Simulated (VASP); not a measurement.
## Be$_{2}$C in VASP 6.6.1, single-point calculation

INCAR

```
NSW = 0
EDIFF = 1E-7
LCHARG = .FALSE.
ISIF = 2
IBRION = -1
LREAL = .FALSE.
NBANDS = 16
LASPH = .TRUE.
NELM = 120
LWAVE = .FALSE.
ALGO = Normal
SIGMA = 0.01
METAGGA = R2SCAN
ISMEAR = 0
PREC = Accurate
ENCUT = 450
```

KPOINTS

```
KPOINTS created by Atomic Simulation Environment
0
Gamma
10 10 10
0 0 0
```

POSCAR

```
C  Be
 1.0000000000000000
     0.0000000000000000    2.1604856385051030    2.1604856385051030
     2.1604856385051030    0.0000000000000000    2.1604856385051030
     2.1604856385051030    2.1604856385051030   -0.0000000000000000
 C   Be
   1   2
Cartesian
 -0.0000000000000000  0.0000000000000000 -0.0000000000000000
  1.0802428192525513  1.0802428192525513  1.0802428192525513
  3.2407284577576547  3.2407284577576547  3.2407284577576547
```

The recommended PBE PAW datasets give the neutral cell 8 valence electrons.

Command

```
mpirun -np 1 vasp_std
```

Question: How does this run end, and what does it give?

Answer: It converged. Results: gap between bands v and c on the k mesh 1.52 eV; least direct gap on the k mesh 4.62 eV; pressure 0.8 GPa. Band v is the last that the valence electrons fill when counted band by band, and c is the next.

OSZICAR

```
N       E                     dE             d eps       ncg     rms          rms(c)
DAV:   1    -0.174715213589E+01   -0.17472E+01   -0.35506E+03  1504   0.423E+02
DAV:   2    -0.212257122108E+02   -0.19479E+02   -0.18510E+02  2048   0.969E+01
DAV:   3    -0.216474471578E+02   -0.42173E+00   -0.42126E+00  1760   0.104E+01
DAV:   4    -0.216484327710E+02   -0.98561E-03   -0.98558E-03  1968   0.682E-01
DAV:   5    -0.216484362403E+02   -0.34694E-05   -0.34694E-05  1784   0.332E-02    0.519E+00
DAV:   6    -0.193929353411E+02    0.22555E+01   -0.21759E+00  1808   0.560E+00    0.255E+00
DAV:   7    -0.194441452872E+02   -0.51210E-01   -0.25637E-01  1760   0.245E+00    0.146E+00
DAV:   8    -0.194728857628E+02   -0.28740E-01   -0.36385E-02  1576   0.112E+00    0.220E-01
DAV:   9    -0.194729625644E+02   -0.76802E-04   -0.23196E-04  1840   0.952E-02    0.621E-02
DAV:  10    -0.194730699471E+02   -0.10738E-03   -0.17430E-04  1720   0.841E-02    0.963E-03
DAV:  11    -0.194730648366E+02    0.51105E-05   -0.98500E-06  1792   0.158E-02    0.240E-03
DAV:  12    -0.194730622381E+02    0.25985E-05   -0.40646E-07  1944   0.400E-03    0.105E-03
DAV:  13    -0.194730621438E+02    0.94277E-07   -0.95212E-09  1224   0.587E-04
   1 F= -.19473062E+02 E0= -.19473062E+02  d E =-.553402E-24
```

On sound settings r²SCAN gives a gap of 1.53 eV on its mesh and a pressure of 1.0 GPa for the intended cell.

Cost: the VASP run behind this (3 atoms in its input) needed 29 s of wall time on one MPI rank of Intel Xeon Platinum 8488C. The host was shared with other jobs, which can slow a run.
